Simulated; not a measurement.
## Relaxing Ba3Fe

These are results of DFT PBE, scalar-relativistic, plane waves, PAW, not measurements.

The start puts Ba3Fe on the A15 structure type (Pm-3n, No. 223), with Fe in place of Si, Ba in place of Cr, at a guessed volume.

The final relaxation ran on this input, with the default PAW datasets:

```yaml
crystal:
  lattice:
    - [7.0717553065, 0.0, 0.0]
    - [0.0, 7.0717553065, 0.0]
    - [0.0, 0.0, 7.0717553065]
  atoms:
    - { symbol: Ba, position: [0.0, 0.5, 0.25] }
    - { symbol: Ba, position: [0.0, 0.5, 0.75] }
    - { symbol: Ba, position: [0.25, 0.0, 0.5] }
    - { symbol: Ba, position: [0.75, 0.0, 0.5] }
    - { symbol: Ba, position: [0.5, 0.75, 0.0] }
    - { symbol: Ba, position: [0.5, 0.25, 0.0] }
    - { symbol: Fe, position: [0.0, 0.0, 0.0], spin: 3.64 }
    - { symbol: Fe, position: [0.5, 0.5, 0.5], spin: 3.64 }
basis:
  ecutwfc: 420
kpoints:
  mp_grid: { grid: [6, 6, 6] }
hamiltonian:
  xc: pbe
scf:
  occupations: { method: gaussian, width: 0.1 }
output:
  forces: true
  stress: true
  eigenvalues: true
  populations: true
magnetization:
  spin_polarized: true
relax:
  adjacent_minimum: "off"
  f_tol: 0.01
  max_steps: 80
  cell: { stress_tol: 0.05 }
```

Launched as:

```bash
dft run input.yaml --threads 1 --pin off --max-ram 2560MiB --backend cpu --events-out ev --progress --plain --runs-dir out
```

Time: 6.9 min on 1 thread of Arm Neoverse V2, on a shared host, peak memory 1 GiB.

End of the output:

```
--- Stress (GPa, compression-positive) ---
        0.001366       0.000000       0.000000
        0.000000       0.001366       0.000000
        0.000000       0.000000       0.001366
  P = ⅓ Tr σ = 0.0014 GPa (0.014 kbar)
  k-point 0 ↑: bands = ["-81.2085", "-81.2085", "-47.2756", "-47.2756", "-47.2756", "-47.2756", "-47.2756", "-47.2756", "-21.2407", "-21.1839", "-21.1839", "-21.0152", "-21.0152", "-21.0152", "-7.3083", "-7.3083", "-7.1538", "-6.5977", "-6.5977", "-6.5977", "-6.2301", "-6.2301", "-6.2301", "-6.2003", "-6.2003", "-6.2003", "-6.1131", "-6.1131", "-6.1131", "-5.6763", "-5.6763", "-5.6763", "3.8617", "4.6822", "4.6822", "4.6822", "4.7072", "4.7072", "4.7072", "5.0105", "5.2562", "5.2562", "5.3431", "5.3431", "6.8147", "6.8147", "6.8147", "7.2600", "7.2600", "7.3399", "7.3399", "7.3399", "7.5406", "7.9894", "7.9894", "7.9894", "8.3011", "8.8797", "8.8797", "8.8797"]
  k-point 1 ↑: bands = ["-81.2085", "-81.2085", "-47.2756", "-47.2756", "-47.2756", "-47.2756", "-47.2756", "-47.2756", "-21.2345", "-21.1867", "-21.1754", "-21.0279", "-21.0152", "-21.0152", "-7.3043", "-7.2665", "-7.1150", "-6.5949", "-6.5949", "-6.5675", "-6.2608", "-6.2608", "-6.2257", "-6.2224", "-6.1631", "-6.1631", "-6.1223", "-6.1223", "-6.1211", "-5.7999", "-5.6767", "-5.6767", "3.9785", "4.6773", "4.6773", "4.6832", "4.7032", "4.7032", "4.7046", "4.9676", "5.2505", "5.2741", "5.3343", "5.3408", "6.8244", "6.8801", "6.8801", "6.9765", "7.1110", "7.3957", "7.3957", "7.5887", "7.8213", "7.9385", "7.9385", "7.9559", "8.3581", "8.8667", "8.9181", "8.9181"]
  k-point 2 ↑: bands = ["-81.2085", "-81.2085", "-47.2756", "-47.2756", "-47.2756", "-47.2756", "-47.2756", "-47.2756", "-21.2209", "-21.1948", "-21.1486", "-21.0620", "-21.0152", "-21.0152", "-7.2924", "-7.2549", "-6.8936", "-6.5898", "-6.5898", "-6.4893", "-6.2961", "-6.2832", "-6.2832", "-6.2013", "-6.1474", "-6.1474", "-6.1428", "-6.1208", "-6.1208", "-6.1196", "-5.6776", "-5.6776", "4.2850", "4.6631", "4.6631", "4.6862", "4.6984", "4.6999", "4.6999", "4.8633", "5.2415", "5.3015", "5.3127", "5.3390", "6.3985", "6.5731", "7.0467", "7.0467", "7.4023", "7.4023", "7.6360", "7.9520", "7.9630", "8.0320", "8.0320", "8.1804", "8.5063", "8.8096", "8.8126", "8.8126"]
  k-point 19 ↓: bands = ["-77.7903", "-77.7903", "-43.9229", "-43.9229", "-43.9229", "-43.9229", "-43.9229", "-43.9229", "-21.1089", "-21.1089", "-21.1089", "-21.1089", "-21.1089", "-21.1089", "-6.5672", "-6.5672", "-6.5672", "-6.5672", "-6.5672", "-6.5672", "-6.5303", "-6.5303", "-6.2424", "-6.2424", "-6.2424", "-6.2424", "-6.2424", "-6.2424", "-6.1709", "-6.1709", "-6.1709", "-6.1709", "5.7068", "5.7068", "6.8818", "6.8818", "6.8818", "6.8818", "6.8818", "6.8818", "7.1138", "7.1138", "7.1138", "7.1138", "7.8111", "7.8111", "7.8111", "7.8111", "7.8111", "7.8111", "8.5082", "8.5082", "8.5082", "8.5082", "8.5082", "8.5082", "9.5003", "9.5003", "9.5003", "9.5003"]
--- Relaxed structure (3 steps of the walk, 3 accepted, 1 SCFs on fresh bases) ---
  F+E_penalty+E_count = -44652.73683111 eV   max|allowed force component| = 9.342e-18 eV/Å   (the final SCF, on the basis selected at the relaxed cell)
  cell:  # Å, volume = 358.8746 Å³
    - [7.106366, 0.000000, 0.000000]
    - [0.000000, 7.106366, 0.000000]
    - [0.000000, 0.000000, 7.106366]
  atoms:
    - { symbol: Ba, position: [0.000000, 0.5, 0.25] }
    - { symbol: Ba, position: [0.000000, 0.5, 0.75] }
    - { symbol: Ba, position: [0.25, 0.000000, 0.5] }
    - { symbol: Ba, position: [0.75, 0.000000, 0.5] }
    - { symbol: Ba, position: [0.5, 0.75, 0.000000] }
    - { symbol: Ba, position: [0.5, 0.25, 0.000000] }
    - { symbol: Fe, position: [0.000000, 0.000000, 0.000000] }
    - { symbol: Fe, position: [0.5, 0.5, 0.5] }
--- Löwdin populations: 8 sites ---
  site symbol q [e]    m [muB]
     0     Ba      9.1370    -0.0021
     1     Ba      9.1370    -0.0021
     2     Ba      9.1370    -0.0021
     3     Ba      9.1370    -0.0021
     4     Ba      9.1370    -0.0021
     5     Ba      9.1370    -0.0021
     6     Fe     16.1789     3.2459
     7     Fe     16.1789     3.2459
  spilling = 0.052394 (of n_electrons = 92.000000)
```

Total energies depend on the potentials used, so only differences within one code and one set of settings carry meaning.

The result has space group Pm-3n (No. 223). Around Ba lie 2 Ba at 3.55 Å, 4 Fe at 3.97 Å and 8 Ba at 4.35 Å; Fe has 12 Ba at 3.97 Å.

Against the elements it lies at 0.69 eV/atom. Energies over the elements count from the elements' standard structures at the same level, with no empirical corrections.

For metals, differences of a few meV/atom aren't resolved.

A structure relaxed within its symmetry needn't be a true minimum.